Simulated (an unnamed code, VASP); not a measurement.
Mn in VASP and in the unnamed code

```
Mn
1.0
     2.45505    0.00000    0.00000
    -1.22752    2.12613    0.00000
     0.00000    0.00000    7.91764
Mn
4
Direct
  0.00000 0.00000 0.00000
  0.00000 0.00000 0.50000
  0.33333 0.66667 0.25000
  0.66667 0.33333 0.75000
```

Alike in both runs: functional PBEsol; k mesh 14 × 14 × 4; occupations fermi-dirac, width 0.1 eV; no spin polarisation.

The unnamed code relaxed the structure, and its values are those at the end. VASP's run is a single point on that final structure, the one shown.

```csv
,VASP,unnamed code
version,VASP 6.6.1,unnamed code
potentials or method,"VASP PAW PBE potentials, release 64 (Mn_pv)","plane waves (420 eV) with PAW, scalar-relativistic"
plane-wave cutoff (eV),520,420
valence electrons in the cell,52,60
```

```tsv
	VASP	unnamed code	unnamed code less VASP
pressure (GPa)	-0.1	0.0	+0.08
```

With one functional, cell and mesh, what is left measures potentials, basis and numerics. The two sets of potentials don't hold the same shells in valence. The unnamed code warned: «pseudo_functional_mismatch».

Caveats: the PAW data sets were made with another functional, which shifts forces and pressure a little (VASP); the run has no spin polarisation. Spin polarisation is off, so any magnetic state and its effect on volume and gap are missing.

How long it took:

- unnamed code: 25 s of wall time on 2 threads of an Arm Neoverse V1.

Each time is that of a single run on a shared host, so it is rough. The unnamed code's time covers its whole relaxation, of 6 steps. The unnamed code was a development build. These times show the scale of the cost.
